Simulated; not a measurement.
SnS:

```
CELL_PARAMETERS angstrom
1.85431 -2.65031 0.00000
1.85431 2.65031 0.00000
0.00000 0.00000 5.19418
ATOMIC_POSITIONS crystal
Sn 0.00000 0.00000 0.00000
S 0.50000 0.50000 0.50000
```

The cell was built by a generator and needn't be a form met in nature.

| Quantity | Value |
| --- | --- |
| Program | unnamed code |
| Task | relaxation of cell and atoms |
| Functional | RPBE |
| Dispersion | D4 |
| Potentials or basis | built-in PAW |
| Cutoff | 420 eV (not typed: the program's choice for these potentials) |
| k mesh | 9 × 9 × 5 |
| Occupations | fermi-dirac, width 0.05 eV |
| Spin | no spin polarisation |

At the start: volume 25.53 Å³/atom.

How do energy, volume and symmetry change on relaxing?

It ends after 18 steps and the volume is 21.02 Å³/atom (-17.6 %); space group Cmmm (No. 65, to 0.05 Å).

The path:
| step | energy change (eV) | largest force (eV/Å) | volume (Å³) |
| --- | --- | --- | --- |
| 1 | 0.0000 | 0.0000 | 51.05 |
| 2 | -0.2479 | 0.0000 | 46.96 |
| 3 | -0.4169 | 0.0000 | 43.77 |
| 4 | -0.5713 | 0.0000 | 42.02 |
| 5 | -0.7927 | 0.0000 | 41.14 |
| 6 | -0.9562 | 0.0000 | 41.35 |
| 7 | -1.0480 | 0.0000 | 43.35 |
| 8 | -1.0949 | 0.0000 | 44.04 |
| 9 | -1.1209 | 0.0000 | 43.88 |
| 10 | -1.1387 | 0.0000 | 42.65 |
| 11 | -1.1412 | 0.0000 | 42.02 |
| 12 | -1.1413 | 0.0000 | 42.09 |
| 13 | -1.1413 | 0.0000 | 42.06 |
| 14 | -1.1488 | 0.0000 | 42.06 |
| 15 | -1.1504 | 0.0000 | 42.07 |
| 16 | -1.1506 | 0.0000 | 42.04 |
| 17 | -1.1506 | 0.0000 | 42.04 |
| 18 | -1.1506 | 0.0000 | 42.04 |

Final structure:
```xyz
2
Lattice="2.3055 -2.5809 0.0000 2.3055 2.5809 0.0000 0.0000 0.0000 3.5329" Properties=species:S:1:pos:R:3 pbc="T T T"
Sn    0.0000    0.0000    0.0000
S     2.3055    0.0000    1.7665
```

Caveat: the volume moved by over 15 %; the plane-wave basis is chosen anew once the cell has moved, so the energies of steps on either side of that aren't comparable; pairwise dispersion overbinds metals, which lowers pressure and volume; the PAW data sets come from PBE, with cores solved anew for the run's functional, which leaves a small shift of forces and pressure.

Run time: the RPBE+D4 cell relaxation behind this (2 atoms in its input) took 42 s on 2 threads of Intel Xeon Platinum 8259CL (Skylake/Cascade Lake), with a peak memory of 0.5 GiB. Command: `dft run input.yaml --threads 2 --pin off --max-ram 5632MiB --backend cpu --events-out ev --progress --plain --runs-dir out`. The host was shared, so the time is rough. The program was a development build.
